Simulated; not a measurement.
The elements of this relaxed trial crystal are hidden behind letters.

```
lattice vectors (Å)
   4.6306    0.0000    0.0000
   0.0000    4.6306    0.0000
   0.0000    0.0000    5.0316
fractional positions
X 0.0000 0.5000 0.5000
X 0.5000 0.0000 0.5000
Z 0.5000 0.5000 0.0000
Q 0.0000 0.0000 0.3465
Q 0.0000 0.0000 0.6535
```

All numbers below come from DFT PBE, scalar-relativistic, plane waves, PAW. Cutoff 420 eV, Γ-centred 8×8×8 mesh (5-atom cell), Gaussian smearing of 0.10 eV, collinear spin.

```
Space group                              : P4/mmm (No. 123)
Conventional cell                        : a = 4.631 Å, c = 5.032 Å
Volume per atom                          : 21.58 Å³
Density                                  : 4.51 g/cm³
Energy over the elements                 : +0.03 eV/atom
Gap on the 8×8×8 mesh of the 5-atom cell : 0 eV (a metal)
Net moment per atom                      : 0.82 μB
```

Energies are uncorrected and count from the elements' standard states at the same level.

Q: X is an s-block element of period 4, Z is a d-block element of period 6 and Q is a p-block element of period 2. Which elements are they?

A: X = Ca, Z = Ta, Q = O, so the formula is Ca2TaO2. Density times volume gives a mean mass of 4.51 × 21.58/1.6605 = 58.6 u per atom, and this set has 58.6 u. Around Ca lie 4 O at 2.44 Å, 4 Ca at 3.27 Å and 4 Ta at 3.42 Å; around Ta lie 8 Ca at 3.42 Å and 8 O at 3.71 Å; O is surrounded by 1 O at 1.54 Å, 4 Ca at 2.44 Å, 1 O at 3.49 Å and 4 Ta at 3.71 Å. Other sets within the hints have nearly the same mass, so mass alone doesn't settle it; this one was computed.

Spin–orbit coupling, which can matter for Ta, is left out. The magnetic state reached may not be the lowest. Symmetry constrained the relaxation, so the result can be a saddle point. Another cell of Ca2TaO2 relaxed alike but without spin, in I4/mmm, lies 1.76 eV/atom lower, so this cell isn't the stable form at this level.

Wall times with 5 atoms in the input, where recorded: PBE single point, 44 s; PBE cell relaxation (3 runs), 4.3 to 10 min each. They ran on one thread of Intel Xeon at 2.5 GHz (Skylake/Cascade Lake). Launch command: `dft run input.yaml --threads 1 --pin off --max-ram 2560MiB --backend cpu --events-out ev --progress --plain --runs-dir out`. Each time covers all that its run computed. The hosts were shared with other jobs. The program was a development build.
